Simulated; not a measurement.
Molecular dynamics on a 2×2×1 supercell (16 atoms) of GaAs (wurtzite), relaxed with r2SCAN. Forces come from r2SCAN in a plane-wave code: constant energy and volume (NVE), velocities drawn at 200 K, steps of 1.5 fs. Spin polarisation is off, nuclei are classical, and the run is far too short for thermal averages. The structure comes from a prototype and may be hypothetical.

```yaml
crystal:
  lattice:
    - [7.9887848656, 0.0, 0.0]
    - [-3.9943924328, 6.918490639, 0.0]
    - [0.0, 0.0, 6.5845663545]
  atoms:
    - { symbol: Ga, position: [0.1666666667, 0.3333333333, 0.0005888397] }
    - { symbol: Ga, position: [0.3333333333, 0.1666666667, 0.5005888397] }
    - { symbol: As, position: [0.1666666667, 0.3333333333, 0.3744111603] }
    - { symbol: As, position: [0.3333333333, 0.1666666667, 0.8744111603] }
    - { symbol: Ga, position: [0.1666666667, 0.8333333333, 0.0005888397] }
    - { symbol: Ga, position: [0.3333333333, 0.6666666667, 0.5005888397] }
    - { symbol: As, position: [0.1666666667, 0.8333333333, 0.3744111603] }
    - { symbol: As, position: [0.3333333333, 0.6666666667, 0.8744111603] }
    - { symbol: Ga, position: [0.6666666667, 0.3333333333, 0.0005888397] }
    - { symbol: Ga, position: [0.8333333333, 0.1666666667, 0.5005888397] }
    - { symbol: As, position: [0.6666666667, 0.3333333333, 0.3744111603] }
    - { symbol: As, position: [0.8333333333, 0.1666666667, 0.8744111603] }
    - { symbol: Ga, position: [0.6666666667, 0.8333333333, 0.0005888397] }
    - { symbol: Ga, position: [0.8333333333, 0.6666666667, 0.5005888397] }
    - { symbol: As, position: [0.6666666667, 0.8333333333, 0.3744111603] }
    - { symbol: As, position: [0.8333333333, 0.6666666667, 0.8744111603] }
kpoints:
  mp_grid: { grid: [3, 3, 2] }
hamiltonian:
  xc: r2scan
scf:
  occupations: { method: fermi_dirac, width: 0.02 }
md:
  ensemble: nve
  temperature: 200
  timestep: 1.5
  n_steps: 20
  initial_velocities: maxwell_boltzmann
  seed: 891
```

Command: `dft run input.yaml --threads 4 --pin off --max-ram 3686MiB --backend cpu --events-out ev --progress --plain --runs-dir out`. It took 7.1 min on 4 threads of Intel(R) Xeon(R) Platinum 8259CL CPU @ 2.50GHz (Skylake/Cascade Lake), on a shared host; peak host memory 2.5 GiB.

**Question.** How do temperature and energy develop?

**Answer.** The temperature goes from 200 K to 70 K in 30 fs. The atoms start on their lattice sites with kinetic energy alone, so much of it first passes into potential energy. The conserved energy stays within 0.02 meV an atom. By the last step the atoms have moved 0.06 Å in the root mean square, the drift of the whole cell taken out, 0.10 Å at most.
```tsv
step	t (fs)	T (K)	free energy F from step 0 (meV/atom)	kinetic energy (meV/atom)	largest force (eV/Å)
0	0	200	0.0	24.2	0.00
1	1.5	199	0.1	24.2	0.08
2	3	198	0.3	23.9	0.16
3	4.5	195	0.7	23.6	0.23
4	6	190	1.2	23.1	0.31
5	7.5	185	1.8	22.5	0.38
6	9	179	2.5	21.7	0.45
7	10.5	172	3.4	20.9	0.52
8	12	165	4.3	20.0	0.59
9	13.5	156	5.3	19.0	0.65
10	15	148	6.3	17.9	0.71
11	16.5	139	7.4	16.8	0.77
12	18	130	8.5	15.7	0.82
13	19.5	121	9.6	14.6	0.87
14	21	112	10.7	13.6	0.92
15	22.5	103	11.7	12.5	0.95
16	24	95	12.7	11.5	0.99
17	25.5	88	13.6	10.6	1.02
18	27	81	14.4	9.8	1.04
19	28.5	75	15.2	9.1	1.06
20	30	70	15.8	8.5	1.07
```

Positions (Å) and forces (eV/Å) at step 20:
```
Ga  -0.051   2.283   0.016    -0.074  -0.174   0.230
Ga   2.041   1.127   3.286    -0.175  -0.059   0.126
As   0.008   2.277   2.514     0.334   0.273  -0.478
As   2.002   1.203   5.777    -0.293  -0.189  -0.478
Ga  -1.957   5.826  -0.067    -0.243  -0.602   0.017
Ga   0.006   4.608   3.297    -0.197  -0.066   0.024
As  -2.012   5.752   2.397     0.435   0.110   0.353
As   0.040   4.559   5.767    -0.365   0.457  -0.045
Ga   3.991   2.295  -0.021     0.007   0.376   0.174
Ga   6.049   1.183   3.330    -0.851  -0.351  -0.555
As   3.968   2.305   2.418     0.651   0.265   0.505
As   5.930   1.135   5.726     0.431  -0.126   0.526
Ga   1.992   5.757   0.067    -0.177   0.115  -0.179
Ga   3.999   4.688   3.296     0.141  -0.875   0.233
As   2.017   5.729   2.503    -0.410   0.739  -0.111
As   3.938   4.626   5.786     0.787   0.107  -0.341
```
